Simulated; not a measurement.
Competing defect configurations in wurtzite AlN, charge 0

Calculated with an electronic-structure code (density functional theory, PAW, plane waves); no spin–orbit coupling unless a column names it. Supercell Al47N47, charge 0, a = 9.341 Å, b = 10.787 Å, c = 9.967 Å, α = 90.00°, β = 90.00°, γ = 90.00°, the single k point (¼, ¼, ¼) without its symmetry partners. All starts hold the same atoms, so total energies compare directly. Each was relaxed with PBEsol in a fixed cell; other functionals are single points on PBEsol atoms.

Starts (places in fractions of the cell):
- start 1: an Al vacancy and a N vacancy, 7.83 Å apart on the ideal sites at (0.500, 0.417, 0.498; 0.000, 0.833, 0.940)
- start 2: an Al vacancy and a N vacancy, 1.90 Å apart on the ideal sites at (0.500, 0.417, 0.498; 0.500, 0.417, 0.690)
- start 3: an Al vacancy and a N vacancy, 3.08 Å apart on the ideal sites at (0.500, 0.417, 0.498; 0.500, 0.417, 0.190)
- start 4: an Al vacancy and a N vacancy, 1.89 Å apart on the ideal sites at (0.500, 0.417, 0.498; 0.333, 0.333, 0.440)

**Question.** Which start is likely to end lowest, and by about how much?

**Answer.** PBEsol: start 4, by 0.80 eV over the next; r²SCAN: start 4, by 0.81 eV over the next; HSE06: start 4, by 1.09 eV over the next of those run.

| start | PBEsol energy above the lowest (eV) | r²SCAN energy above the lowest (eV) | HSE06 energy above the lowest (eV) | moment (μB; PBEsol, HSE06) | nearest atoms at the end (Å) |
| --- | --- | --- | --- | --- | --- |
| start 1 | 2.74 | 2.88 | – | 2.0; – | N 2.07, N 2.10, N 2.10, N 2.10 |
| start 2 | 0.80 | 0.81 | 1.09 | 2.0; 0 (no spin) | N 2.02, N 2.05, N 2.06, Al 3.01 |
| start 3 | 1.19 | 1.23 | 1.26 | 0 (no spin) | N 2.05, N 2.05, N 2.07, N 2.33 |
| start 4 | 0.00 | 0.00 | 0.00 | 0 (no spin) | N 2.03, N 2.04, N 2.39, Al 3.01 |

The functionals agree on the lowest. By HSE06 the Boltzmann weight of the second against the lowest is about 3e-06 at 1000 K, before site counts and vibrations. Start 3, start 4 ran without spin and the others with it, so the order mixes two treatments.

Nearest atoms count from the first placed atom, else from the first vacant site. Each end is a point of small forces, not tested as a minimum, and a lower structure may exist that no start reached.

Cost: 11 timed runs behind this (inputs of 94 atoms) needed 5.3 to 52 s of wall time each (median 22 s), on one NVIDIA GB200 or H100 GPU, with 2 to 8 threads of AMD EPYC 7R13 or Arm Neoverse V2. Among them: r2SCAN single point (4 runs), 6.1 to 22 s each on one NVIDIA GB200 or H100 GPU, with 2 to 8 threads; PBEsol relaxation (3 runs), 6.9 to 49 s each on one NVIDIA GB200 or H100 GPU, with 2 to 8 threads; HSE06 single point (3 runs), 36 to 52 s each on one NVIDIA H100 GPU, with 2 threads. This isn't a like-for-like benchmark. The hosts were shared, and the program was a development build.
